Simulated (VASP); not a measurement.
ZrBr3:

```
CELL_PARAMETERS angstrom
5.13906 0.00000 0.00000
0.00000 5.13906 0.00000
0.00000 0.00000 5.13906
ATOMIC_POSITIONS crystal
Zr 0.50000 0.50000 0.50000
Br 0.00000 0.50000 0.50000
Br 0.50000 0.00000 0.50000
Br 0.50000 0.50000 0.00000
```

The cell was built by a generator and needn't be a form met in nature.

```yaml
Program: VASP 6.6.1
Task: relaxation of cell and atoms
Functional: PBE
Potentials_or_basis: VASP PAW PBE potentials, release 64 (Zr_sv, Br)
Cutoff: 520 eV
k_mesh: 3 × 3 × 3
Occupations: gaussian, width 0.15 eV
Spin: no spin polarisation
```

At the start: pressure 5.9 GPa; volume 33.93 Å³/atom.

Task: How do energy, volume and symmetry change on relaxing?

Result: Over 3 steps the energy falls by 67.8 meV/atom and the volume is 38.06 Å³/atom (+12.2 %); space group Pm-3m (No. 221, to 0.05 Å).

The path:
```csv
step,energy change (eV),largest force (eV/Å),pressure (GPa),volume (Å³)
1,0.0000,0.0000,5.90,135.72
2,-0.2093,0.0000,-1.97,161.78
3,-0.2714,0.0000,0.01,152.24
```

Final structure:
```
CELL_PARAMETERS angstrom
5.33961 0.00000 0.00000
0.00000 5.33961 0.00000
0.00000 0.00000 5.33961
ATOMIC_POSITIONS crystal
Zr 0.50000 0.50000 0.50000
Br 0.00000 0.50000 0.50000
Br 0.50000 0.00000 0.50000
Br 0.50000 0.50000 0.00000
```

Caveat: the k mesh is coarse (spacing up to 0.41 Å⁻¹), so the values aren't converged; an odd number of electrons without spin polarisation forces a metal; a magnetic or distorted state may lie lower.

The PBE cell relaxation behind this (4 atoms in its input) took 33 s on one MPI rank of Intel Xeon Platinum 8259CL (Skylake/Cascade Lake). The command was `mpirun -np 1 vasp_std > vasp.out`. The host was shared with other jobs, which can slow a run.
